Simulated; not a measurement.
# YbSi2 (AlB2 type): exact exchange against the cheap answer

One table from this session's results is given with a row withheld; the runs are named, their logs left out.

Program: an electronic-structure code. Level of theory: DFT at several levels, plane waves, PAW. These are calculated values, not measurements.

2 further runs of the same task are left out: 1 that didn't finish, 1 set aside as unsound or not needed.

## The starting structure

Symmetry: P6/mmm, No. 191, hexagonal system. Conventional cell: a = 3.946 Å, b = 3.946 Å, c = 3.719 Å, α = 90.00°, β = 90.00°, γ = 120.00°. Yb (site symmetry 6/mmm) is surrounded by 12 Si at 2.94 Å. Si (site symmetry -6m2) is surrounded by 3 Si at 2.28 Å and 6 Yb at 2.94 Å.

As a file:

```cif
data_structure
_symmetry_space_group_name_H-M 'P6/mmm'
_symmetry_Int_Tables_number 191
_cell_length_a 3.9459
_cell_length_b 3.9459
_cell_length_c 3.7193
_cell_angle_alpha 90.000
_cell_angle_beta 90.000
_cell_angle_gamma 120.000
_cell_volume 50.15
loop_
_atom_site_label
_atom_site_type_symbol
_atom_site_symmetry_multiplicity
_atom_site_Wyckoff_symbol
_atom_site_fract_x
_atom_site_fract_y
_atom_site_fract_z
_atom_site_occupancy
Yb1 Yb 1 a 0.00000 0.00000 0.00000 1
Si1 Si 2 d 0.33333 0.66667 0.50000 1
```

At PBE, an earlier run found 9.00 GPa for this cell of 16.717 Å³/atom (8×8×6 mesh), metallic. The cell is compressed at this level.

All runs below keep this geometry.

Levels to run, all on a 6×6×6 mesh: PBE; HSE06 form (screening 0.4 Å⁻¹); HISS; HSE06 form (screening 0.1 Å⁻¹). Hardware: 4 threads of Arm Neoverse V1, shared host.

The first run:

input.yaml

```yaml
crystal:
  lattice:
    - [3.9458968781, 1.0e-10, 0.0]
    - [-1.9729484391, 3.4172469371, 0.0]
    - [0.0, 0.0, 3.7192682528]
  atoms:
    - { symbol: Yb, position: [0.0, 0.0, 0.0] }
    - { symbol: Si, position: [0.3333333333, 0.6666666667, 0.5] }
    - { symbol: Si, position: [0.6666666667, 0.3333333333, 0.5] }
basis:
  ecutwfc: 420
  ecutrho_ratio: 4
kpoints:
  mp_grid: { grid: [6, 6, 6] }
hamiltonian:
  xc: pbe
scf:
  occupations: { method: gaussian, width: 0.05 }
output:
  forces: true
  stress: true
  eigenvalues: true
  populations: true
  hubbard: { sites: [{ species: Yb, l: f }] }
  write_density: true
  write_potential: true
  elf: true
  volumetric_format: npy
```

On the command line:

```bash
$ dft run input.yaml --threads 4 --pin off --max-ram 6144MiB --backend cpu --events-out ev --progress --plain --runs-dir out
```

Among the steps run: PBE; HSE06 form (screening 0.4 Å⁻¹); HISS; HSE06 form (screening 0.1 Å⁻¹).

One of the session's tables, all rows but one given; the rest of the session is left out.

```
                         level  pressure (GPa)
                           PBE             9.3
HSE06 form (screening 0.4 Å⁻¹)            11.3
                          HISS             9.7
HSE06 form (screening 0.1 Å⁻¹)               ?
```

**Question.** Estimate the row for HSE06 form (screening 0.1 Å⁻¹).

**Answer.** pressure (GPa): 10.4. In the column «pressure (GPa)» it lies between HISS (9.7) and HSE06 form (screening 0.4 Å⁻¹) (11.3).

Changes count from PBE. Times are on 4 threads of Arm Neoverse V1, shared host; the hybrid runs also made densities of states.

To keep in mind: The pressure spans 9.3 to 11.3 GPa, negative where a level wants a smaller cell on this coarse mesh, whose own error is in all of them. «metal» means no gap on the mesh; bands that overlap can still move apart without opening one. Gaps are over this coarse mesh alone, and total energies of different levels can't be compared. The program warned that the SCF threshold is loose for the stress of this hybrid run. For a metal under a hybrid functional this mesh is coarse. Spin–orbit coupling is left out, though the cell holds Yb; it splits the 4f levels. Warnings in the runs' records: stress exchange threshold loose, stress scf threshold loose, filled band counts differ across k points.

Time and hardware: 5 timed runs behind this (inputs of 3 atoms) needed 1.1 to 33 s of wall time each (median 26 s), on 4 threads of Arm Neoverse V1. Of these: PBE single point, 1.1 s; PBE fixed-volume relaxation, 5.4 s; HISS single point, 33 s. Each time covers all that its run computed. The machines were shared, so the times are rough. The program was a development build.
